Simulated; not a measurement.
# A plane-wave run on LaBi₂BrO₄

input.yaml

```yaml
crystal:
  lattice:
    - [3.78502581, -0.0197704, 0.13496028]
    - [-0.0197704, 3.84058885, -0.03605583]
    - [0.31904909, -0.0852368, 9.40896734]
  atoms:
    - { symbol: Br, position: [0.981653, 0.011241, 0.492528] }
    - { symbol: La, position: [0.016291, 0.984412, 0.998641] }
    - { symbol: O, position: [0.502942, 0.978658, 0.857819] }
    - { symbol: O, position: [0.027915, 0.499936, 0.849822] }
    - { symbol: O, position: [0.47964, 0.990859, 0.144529] }
    - { symbol: O, position: [0.024975, 0.524904, 0.140116] }
    - { symbol: Bi, position: [0.527364, 0.504892, 0.729747] }
    - { symbol: Bi, position: [0.475902, 0.502348, 0.264332] }
kpoints:
  mp_grid: { grid: [5, 5, 2], shift: [0.0, 0.0, 0.5] }
magnetization:
  spin_polarized: false
scf:
  occupations: { method: fermi_dirac, width: 0.0142 }
  lower_state_search: "off"
  max_iter: 200
hamiltonian:
  pseudopotentials: { kind: paw }
  xc: r2scan
basis:
  ecutwfc: 500
  fft_grid_basis: typed
output:
  forces: true
  stress: true
  eigenvalues: true
  bader: true
  populations: true
  elf: true
  write_potential: true
  volumetric_format: npy
  dos:
    e_range: [-12, 8]
    de: 0.05
    projected: { site_lists: { Bi: [Bi], Br: [Br], La: [La], O: [O] } }
checkpoint:
  read: saved_state
```

The run starts from an earlier solution of this cell. 

Output (shortened):

```
La: projections on atomic orbitals take those of the free atom [Kr 4d10] 4f0 5s2 5p6 5d1 6s2, of charge +0.00 (hamiltonian.pseudopotentials.projection_atoms); the dataset's partial waves leave at most 1.9e-5 of an orbital's norm unspanned inside its sphere
Pseudopotentials: kind: paw
Pseudopotential: Br, paw, valence charge 7, recommended cutoff 500 eV (meta_gga), Br.paw
Pseudopotential: La, paw, valence charge 11, recommended cutoff 500 eV (meta_gga), La.paw
Pseudopotential: O, paw, valence charge 6, recommended cutoff 500 eV (meta_gga), O.paw
Pseudopotential: Bi, paw, valence charge 15, recommended cutoff 500 eV (meta_gga), Bi.paw
Functional definition: r2SCAN
  exchange = r2scan_x(k0 = k0, k1 = k1, a1 = a1)
  correlation = r2scan_c
Crystal: 8 atoms, lattice volume = 136.595 Å³
Basis set: ecut = 500 eV, 3441 PW (Γ), exchange–correlation on 120×120×288 points (64 copies of the dense FFT grid, shifted against one another)
Bands: 44, of which v1, the nominal top of the filled ones, is band 36 counted from 1 (35 counted from 0)
Symmetry: 1 space group operations
Space group: P1 (ITA 1), of the structure as read, at distance tolerance 5.2e-5 Å
k-points: 25 of 50 (time reversal used)
Initial density: read from a saved state, or passed on in memory by an earlier SCF of this step, an earlier step, the calling program or the single point that the run made first
Functional: x = r2scan, c = r2scan; τ floored in thin density (d = 2e-4 eV/Å³)
SCF iter   1: F=-36158.9157 eV  Δρ=8.36e-4  dr2=9.39e-4  dr2_τ=1.08e-3
SCF iter   2: F=-36158.9164 eV  Δρ=4.54e-4  dr2=1.02e-4  dr2_τ=8.41e-5
SCF iter   3: F=-36158.9164 eV  Δρ=1.77e-4  dr2=2.34e-5  dr2_τ=1.22e-5
SCF iter   4: F=-36158.9164 eV  Δρ=5.42e-5  dr2=2.44e-6  dr2_τ=7.18e-7
SCF iter   5: F=-36158.9164 eV  Δρ=1.10e-5  dr2=1.34e-7  dr2_τ=2.21e-8
SCF iter   6: F=-36158.9164 eV  Δρ=3.17e-6  dr2=1.06e-8  dr2_τ=1.86e-9
Free energy (F): -36158.9164 eV
Harris-Foulkes:  -36158.9164 eV  (|F-HF|=2.55e-10)
Internal energy: -36158.9164 eV  (E = F + TS)
E sigma→0 (E₀):  -36158.9164 eV
Fermi energy:    10.3920 eV
--- Per-component energies (eV) ---
  E_band       = -195.7043
  E_kinetic    = 1654.1068
  E_local      = -5956.8569  (includes V_loc(G=0)·N_el)
  E_nonlocal   = 1489.7565
  E_hartree    = 2197.9324
  E_xc         = -966.8442
  E_vxc        = -1021.1617  (∫ρ·V_xc dr)
  E_paw        = -29729.9120  (= ΣΔE_a)
  E_vpaw       = -819.3956  (= ΣTr[D̂ρ^β])
  E_aug_tail   = 0.0036  (compensation charges beyond the density's cutoff)
  E_vtau       = 61.9798  (kinetic-family band-sum trace: ∫τ·v_τ [+ j·A + Jᵃ·Aᵃ] dr)
  E_ewald      = -4848.6362
  E_core_change = 1.5336  (= ΣΔE_core)
  E_smearing   =  0.0000  (= −TS)
--- Forces (eV/Å), atoms counted from 1 ---
  atom   1  Br     0.1667    -0.1295     0.0353
  atom   2  La    -1.7293     1.7496     0.0267
  atom   3  O      1.8375     0.7029    -2.8179
  atom   4  O     -1.0224    -0.8763    -1.8248
  atom   5  O      0.9090     0.7500     2.2234
  atom   6  O     -1.0281    -1.7279     2.0937
  atom   7  Bi     0.5105    -0.4007     0.2890
  atom   8  Bi     0.3562    -0.0680    -0.0255
--- Stress (GPa, compression-positive) ---
       19.5416       0.9920      -2.9263
        0.9920      16.0943       0.3567
       -2.9263       0.3567      13.8078
  P = ⅓ Tr σ = 16.4812 GPa (164.812 kbar)
```

Absolute energies hang on the potentials; compare differences alone.

Origin: a known structure type with other elements, at an estimated volume, so it need not be a known compound. Caveats: atoms or cell far from equilibrium; f levels without a U or exact exchange are poorly placed.

Cost: the run behind this (8 atoms in its input) needed 1.9 min on one thread (processor not recorded). The program was a development build.
